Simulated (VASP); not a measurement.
# KCl (Fm-3m) in VASP: settings compared

The runs below take KCl through single point, with r2SCAN, PBE0.

Everything below comes from runs of VASP 6.6.1. Logs are shortened: lines on timing, memory, paths and dates and some standing lists are left out, and cuts for length are marked.

**Measured values to compare with.**

A printed reference work, monograph reports, for a bulk crystal of KCl: band gap 8.68 eV.

How close the calculation comes is told below.

**1. The cell of the first run**

It takes space group Fm-3m (No. 225, cubic). Conventional cell: a = 6.251 Å, b = 6.251 Å, c = 6.251 Å, α = 90.00°, β = 90.00°, γ = 90.00°. Within 4.1 Å of K (site symmetry m-3m) lie 6 Cl at 3.13 Å. Cl (site symmetry m-3m) has 6 K at 3.13 Å within 4.1 Å.

**2. Single point, r2SCAN**

POSCAR

```
KCl
1.0
    0.0000000000      3.1253521154      3.1253521154
    3.1253521154      0.0000000000      3.1253521154
    3.1253521154      3.1253521154      0.0000000000
K Cl
1 1
Direct
    0.0000000000      0.0000000000      0.0000000000
    0.5000000000      0.5000000000      0.5000000000
```

INCAR.step1

```
PREC     = Accurate       # precision mode
ENCUT    = 550            # plane-wave cutoff, eV
ISMEAR   = -1             # smearing method
SIGMA    = 0.05           # smearing width, eV
LREAL    = F              # projectors in reciprocal space
LASPH    = T              # aspherical terms in the spheres
NELM     = 120            # most SCF steps
NBANDS   = 15             # bands
GGA      = PE             # functional
ALGO     = Normal         # electronic algorithm
EDIFF    = 1E-5           # SCF threshold, eV
LWAVE    = T              # write WAVECAR
LCHARG   = F              # write CHGCAR
GGA_COMPAT= F
```

INCAR.step2

```
PREC     = Accurate       # precision mode
ENCUT    = 550            # plane-wave cutoff, eV
EDIFF    = 1E-6           # SCF threshold, eV
ISMEAR   = -1             # smearing method
SIGMA    = 0.05           # smearing width, eV
LREAL    = F              # projectors in reciprocal space
LASPH    = T              # aspherical terms in the spheres
NELM     = 120            # most SCF steps
ALGO     = Normal         # electronic algorithm
ISIF     = 2              # what is computed and relaxed
LWAVE    = F              # write WAVECAR
LCHARG   = F              # write CHGCAR
METAGGA  = R2SCAN         # meta-GGA
LMIXTAU  = T            
NBANDS   = 15             # bands
ISTART   = 1            
GGA_COMPAT= F
```

KPOINTS

```
Automatic mesh
0
Gamma
  7 7 7
```

Potentials or basis: VASP PAW PBE potentials, release 64 (K_sv, Cl).

On the command line:

```
$ cat potpaw_PBE.64/K_sv/POTCAR potpaw_PBE.64/Cl/POTCAR > POTCAR
$ cp INCAR.step1 INCAR
$ mpirun -np 1 vasp_std > vasp.out
$ cp INCAR.step2 INCAR
$ mpirun -np 1 vasp_std > vasp.out
```

OUTCAR:

```text
PREC = Accurate
   ENCUT = 550
   EDIFF = 1E-6
   ISMEAR = -1
   LREAL = F
   LASPH = T
   NELM = 120
   ISIF = 2
   METAGGA = R2SCAN
   ISTART = 1

 ion  position               nearest neighbor table
   1  0.000  0.000  0.000-   2 3.13   2 3.13   2 3.13   2 3.13   2 3.13   2 3.13
   2  0.500  0.500  0.500-   1 3.13   1 3.13   1 3.13   1 3.13   1 3.13   1 3.13

  LATTYP: Found a face centered cubic cell.
 ALAT       =     6.2507042308

  Lattice vectors:

 A1 = (   0.0000000000,   3.1253521154,   3.1253521154)
 A2 = (   3.1253521154,   0.0000000000,   3.1253521154)
 A3 = (   3.1253521154,   3.1253521154,   0.0000000000)

Analysis of symmetry for initial positions (statically):
=====================================================================
 Subroutine PRICEL returns:
 Original cell was already a primitive cell.

 Routine SETGRP: Setting up the symmetry group for a
 face centered cubic supercell.

 Subroutine GETGRP returns: Found 48 space group operations
 (whereof 48 operations were pure point group operations)
 out of a pool of 48 trial point group operations.

The static configuration has the point symmetry O_h .

Analysis of symmetry for dynamics (positions and initial velocities):
=====================================================================
 Subroutine PRICEL returns:
 Original cell was already a primitive cell.

 Routine SETGRP: Setting up the symmetry group for a
 face centered cubic supercell.

 Subroutine GETGRP returns: Found 48 space group operations
 (whereof 48 operations were pure point group operations)
 out of a pool of 48 trial point group operations.

The dynamic configuration has the point symmetry O_h .

 Subroutine INISYM returns: Found 48 space group operations
 (whereof 48 operations are pure point group operations),
 and found     1 'primitive' translations

----------------------------------------------------------------------------------------

                                     Primitive cell

  volume of cell :      61.0558

  direct lattice vectors                    reciprocal lattice vectors
     0.000000000  3.125352115  3.125352115    -0.159981974  0.159981974  0.159981974
     3.125352115  0.000000000  3.125352115     0.159981974 -0.159981974  0.159981974
     3.125352115  3.125352115  0.000000000     0.159981974  0.159981974 -0.159981974

  length of vectors
     4.419915349  4.419915349  4.419915349     0.277096907  0.277096907  0.277096907

  position of ions in fractional coordinates (direct lattice)
     0.000000000  0.000000000  0.000000000
     0.500000000  0.500000000  0.500000000

  ion indices of the primitive-cell ions
   primitive index   ion index
                 1           1
                 2           2

----------------------------------------------------------------------------------------

 KPOINTS: Automatic mesh

Automatic generation of k-mesh.
 Grid dimensions read from file:
 generate k-points for:    7    7    7

 Generating k-lattice:

  Cartesian coordinates                     Fractional coordinates (reciprocal lattice)
    -0.022854568  0.022854568  0.022854568     0.142857143  0.000000000  0.000000000
     0.022854568 -0.022854568  0.022854568     0.000000000  0.142857143  0.000000000
     0.022854568  0.022854568 -0.022854568     0.000000000  0.000000000  0.142857143

  Length of vectors
     0.039585272  0.039585272  0.039585272

  Shift w.r.t. Gamma in fractional coordinates (k-lattice)
     0.000000000  0.000000000  0.000000000

 Subroutine IBZKPT returns following result:
 ===========================================

 Found     20 irreducible k-points:

 Following reciprocal coordinates:
            Coordinates               Weight
  0.000000  0.000000  0.000000      1.000000
  0.142857  0.000000  0.000000      8.000000
  0.285714  0.000000  0.000000      8.000000
  0.428571  0.000000  0.000000      8.000000
  0.142857  0.142857  0.000000      6.000000
  0.285714  0.142857  0.000000     24.000000
[... 12 lines left out ...]
 -0.428571  0.428571  0.142857     24.000000
 -0.285714  0.428571  0.142857     24.000000
   k-points           NKPTS =     20   k-points in BZ     NKDIM =     20   number of bands    NBANDS=     15
   number of dos      NEDOS =    301   number of ions     NIONS =      2
   total plane-waves  NPLWV =  46656
   dimension x,y,z NGX =    36 NGY =   36 NGZ =   36
   dimension x,y,z NGXF=    72 NGYF=   72 NGZF=   72
   ions per type =               1   1
   NGX,Y,Z   is equivalent  to a cutoff of  13.54, 13.54, 13.54 a.u.
   NGXF,Y,Z  is equivalent  to a cutoff of  27.08, 27.08, 27.08 a.u.
 SYSTEM =  unknown system
   PREC   = accura    normal or accurate (medium, high low for compatibility)
   ISTART =      1    job   : 0-new  1-cont  2-samecut
   ICHARG =      0    charge: 1-file 2-atom 10-const
   ISPIN  =      1    spin polarized calculation?
   LNONCOLLINEAR =      F non collinear calculations
   LSORBIT =      F    spin-orbit coupling
   LASPH  =      T    aspherical Exc in radial PAW
   ENCUT  =  550.0 eV  40.42 Ry    6.36 a.u.   8.45  8.45  8.45*2*pi/ulx,y,z
   NELM   =    120;   NELMIN=  2; NELMDL=  0     # of ELM steps
   EDIFF  = 0.1E-05   stopping-criterion for ELM
   LREAL  =      F    real-space projection
   EDIFFG = 0.1E-04   stopping-criterion for IOM
   NSW    =      0    number of steps for IOM
   IBRION =     -1    ionic relax: 0-MD 1-quasi-New 2-CG
   NFREE  =      0    steps in history (QN), initial steepest desc. (CG)
   ISIF   =      2    stress and relaxation
   ISYM   =      2    0-nonsym 1-usesym 2-fastsym
   POTIM  = 0.5000    time-step for ionic-motion
   TEBEG  =    0.0;   TEEND  =   0.0 temperature during run
   PSTRESS=    0.0 pullay stress
   NELECT =      16.0000    total number of electrons
   NUPDOWN=      -1.0000    fix difference up-down
   EMIN   =  10.00;   EMAX   =-10.00  energy-range for DOS
   EFERMI =   0.00;   METHOD = LEGACY
   ISMEAR =    -1;   SIGMA  =   0.05  broadening in eV -4-tet -1-fermi 0-gaus
   EFERMI_NEDOS =   21; number of points for ismear=-14 and -15
   IALGO  =     38    algorithm
   IMIX   =      4    mixing-type and parameters
     AMIX     =   0.40;   BMIX     =  1.00
     AMIX_MAG =   1.60;   BMIX_MAG =  1.00
  volume/ion in A,a.u.               =      30.53       206.01
  Fermi-wavevector in a.u.,A,eV,Ry     =   1.047625  1.979724 14.932642  1.097518
  Thomas-Fermi vector in A             =   2.182513
   LORBIT       =      0    0 simple, 1 ext, 2 COOP (PROOUT), +10 PAW based schemes
   METAGGA = R2SCAN    functional components
   LHFCALC =     F    Hartree Fock is set to
   AEXX    =    0.0000 exact exchange contribution
   IVDW    =     0    specifies the selected vdW correction
   LEPSILON=     F    determine dielectric tensor
   LRPA    =     F    only Hartree local field effects (RPA)
 non-spin polarized calculation
  energy-cutoff  :      550.00
  volume of cell :       61.06
 maximum number of plane-waves:      1808
 NGX is ok and might be reduce to    36

 number of electron      16.0000002 magnetization

 Free energy of the ion-electron system (eV)
  ---------------------------------------------------
  ext. energy  EPLUGINS =         0.00000000
  ---------------------------------------------------
  free energy    TOTEN  =       -16.50529387 eV

  energy without entropy =      -16.50529387  energy(sigma->0) =      -16.50529387

 E-fermi :  -1.0517     XC(G=0):  -8.0445

 val. band max:       -2.1833180623   @ k =   0.0000   0.0000   0.0000
 cond. band min:       3.7191846429   @ k =   0.0000   0.0000   0.0000
 fundamental gap:      5.9025027052
 Fermi energy:        -1.0516737177

 k-point     1 :       0.0000    0.0000    0.0000
  band No.  band energies     occupation
      1     -30.4025      2.00000
      2     -14.8766      2.00000
      3     -13.0947      2.00000
      4     -13.0947      2.00000
      5     -13.0947      2.00000
      6      -2.1833      2.00000
      7      -2.1833      2.00000
      8      -2.1833      2.00000
      9       3.7192      0.00000
     10       6.8584      0.00000
     11       6.8584      0.00000
     12       6.8584      0.00000
     13       7.9130      0.00000
     14       7.9130      0.00000
     15      11.2641      0.00000

 k-point     2 :       0.1429    0.0000    0.0000
  band No.  band energies     occupation
      1     -30.4004      2.00000
      2     -14.9116      2.00000
      3     -13.0963      2.00000
      4     -13.0963      2.00000
      5     -13.0479      2.00000
      6      -2.4262      2.00000
      7      -2.2505      2.00000
      8      -2.2505      2.00000
      9       4.2075      0.00000
     10       6.6801      0.00000
     11       7.1293      0.00000
     12       7.1293      0.00000
     13       8.2079      0.00000
     14       8.2079      0.00000
     15      12.0835      0.00000

 k-point     3 :       0.2857    0.0000    0.0000
  band No.  band energies     occupation
      1     -30.3955      2.00000
      2     -14.9848      2.00000
      3     -13.1000      2.00000
      4     -13.1000      2.00000
      5     -12.9479      2.00000
      6      -2.8952      2.00000
      7      -2.3949      2.00000
      8      -2.3949      2.00000
      9       5.2538      0.00000
     10       6.6281      0.00000
     11       7.8889      0.00000
     12       7.8889      0.00000
     13       8.9958      0.00000
     14       8.9958      0.00000
     15      12.0902      0.00000
[... 271 lines left out ...]
 k-point    19 :      -0.4286    0.4286    0.1429
  band No.  band energies     occupation
      1     -30.3882      2.00000
      2     -14.8491      2.00000
      3     -13.1999      2.00000
      4     -13.1675      2.00000
      5     -13.0556      2.00000
      6      -2.8502      2.00000
      7      -2.5514      2.00000
      8      -2.5112      2.00000
      9       5.4631      0.00000
     10       7.1364      0.00000
     11       8.1945      0.00000
     12       9.2859      0.00000
     13       9.4823      0.00000
     14      10.2082      0.00000
     15      10.7741      0.00000

 k-point    20 :      -0.2857    0.4286    0.1429
  band No.  band energies     occupation
      1     -30.3878      2.00000
      2     -14.8752      2.00000
      3     -13.2055      2.00000
      4     -13.1676      2.00000
      5     -13.0086      2.00000
      6      -2.7804      2.00000
      7      -2.7070      2.00000
      8      -2.5597      2.00000
      9       6.1109      0.00000
     10       6.8563      0.00000
     11       8.3598      0.00000
     12       8.6951      0.00000
     13      10.0763      0.00000
     14      10.3071      0.00000
     15      11.1947      0.00000

------------------------ aborting loop because EDIFF is reached ----------------------------------------

  FORCE on cell =-STRESS in cart. coord.  units (eV):
  Direction    XX          YY          ZZ          XY          YZ          ZX
  --------------------------------------------------------------------------------------
  -------------------------------------------------------------------------------------
  Total        0.1539276      0.1539276      0.1539276     -0.0000000      0.0000000      0.0000000
  in kB        4.0392440      4.0392440      4.0392440     -0.0000000      0.0000000      0.0000000
  external PRESSURE =       4.0392440 kB  Pullay stress =       0.0000000 kB

 VOLUME and BASIS-vectors are now :
 -----------------------------------------------------------------------------
  energy-cutoff  :      550.00
  volume of cell :       61.06
      direct lattice vectors                 reciprocal lattice vectors
     0.000000000  3.125352115  3.125352115    -0.159981974  0.159981974  0.159981974
     3.125352115  0.000000000  3.125352115     0.159981974 -0.159981974  0.159981974
     3.125352115  3.125352115  0.000000000     0.159981974  0.159981974 -0.159981974

 POSITION                                       TOTAL-FORCE (eV/Angst)
 -----------------------------------------------------------------------------------
      0.00000      0.00000      0.00000        -0.000000      0.000000      0.000000
      3.12535      3.12535      3.12535         0.000000     -0.000000     -0.000000
 -----------------------------------------------------------------------------------
    total drift:                                0.000000      0.000000      0.000000

  FREE ENERGIE OF THE ION-ELECTRON SYSTEM (eV)
  ---------------------------------------------------
  free  energy   TOTEN  =       -16.5052938656 eV

  energy  without entropy=      -16.5052938655  energy(sigma->0) =      -16.50529387
```

Run time: 66 s. Hardware: 1 thread of Intel Xeon Platinum 8259CL at 2.50GHz (Skylake/Cascade Lake), shared host; peak memory 0.21 GiB.

What came out:

| Item | Value |
| --- | --- |
| Free energy | -16.5053 eV |
| Pressure | 0.4 GPa |
| Band gap on the k mesh | 5.90 eV |

Caveat: the PAW data sets were made with another functional, which shifts forces and pressure a little; an odd mesh through Γ misses points on the zone boundary, where band edges can lie.

**3. Single point, PBE0**

This run uses another cell than the first one, of 31.15 Å³/atom.

POSCAR

```
KCl
1.0
    0.0000000000      3.1464700000      3.1464700000
    3.1464700000      0.0000000000      3.1464700000
    3.1464700000      3.1464700000      0.0000000000
K Cl
1 1
Direct
    0.0000000000      0.0000000000      0.0000000000
    0.5000000000      0.5000000000      0.5000000000
```

INCAR.step1

```
SYSTEM = KCl
ALGO = Normal
EDIFF = 1E-5
ENCUT = 520
GGA = PE
ISIF = 2
ISMEAR = -1
LASPH = .TRUE.
LCHARG = .FALSE.
LREAL = .FALSE.
LWAVE = .TRUE.
NBANDS = 15
NELM = 80
PREC = Accurate
SIGMA = 0.05
```

INCAR.step2

```
SYSTEM = KCl
AEXX = 0.25
ALGO = Normal
EDIFF = 1E-6
ENCUT = 520
GGA = PE
ISIF = 2
ISMEAR = -1
ISTART = 1
LASPH = .TRUE.
LCHARG = .FALSE.
LHFCALC = .TRUE.
LREAL = .FALSE.
LWAVE = .FALSE.
NBANDS = 15
NELM = 80
PREC = Accurate
PRECFOCK = Normal
SIGMA = 0.05
```

KPOINTS

```
k-points
0
G
  6 6 6
  0 0 0
```

Potentials or basis: VASP PAW PBE potentials, release 64 (K_sv, Cl).

On the command line:

```
$ cat potpaw_PBE.64/K_sv/POTCAR potpaw_PBE.64/Cl/POTCAR > POTCAR
$ cp INCAR.step1 INCAR
$ mpirun -np 1 vasp_std > vasp.out
$ cp INCAR.step2 INCAR
$ mpirun -np 1 vasp_std > vasp.out
```

Wall time 67 min (1 thread of Oxide Virtual Turin-like, shared host); peak memory 0.2 GiB.

Results (log left out):

```
Free energy            : -8.3793 eV
Pressure               : 0.4 GPa
Band gap on the k mesh : 7.24 eV
```

Levels at points of the mesh, in eV from the valence-band top:
| k point | band 6 | band 7 | band 8 | band 9 | band 10 | band 11 |
| --- | --- | --- | --- | --- | --- | --- |
| (0.00, 0.00, 0.00) | 0.00 | 0.00 | 0.00 | 7.24 | 10.69 | 10.69 |
| (0.50, 0.00, 0.00) | -1.12 | -0.34 | -0.34 | 9.65 | 10.87 | 13.10 |
| (0.50, 0.50, 0.00) | -0.72 | -0.25 | -0.25 | 8.65 | 10.59 | 12.25 |

Caveat: the PAW data sets were made with another functional, which shifts forces and pressure a little.

**4. Against experiment**

Step 2. Measured gap of KCl: 8.68 eV (a printed reference work, monograph). This calculation gives 5.90 eV (-2.78 eV). The value is that of r2SCAN on a finite k mesh, which can miss the band edges, without temperature or zero-point motion.

Step 3. A measured gap of KCl is 8.68 eV (a printed reference work, monograph); the calculated 7.24 eV misses it by -1.44 eV. The value is that of PBE0, without temperature or zero-point motion.
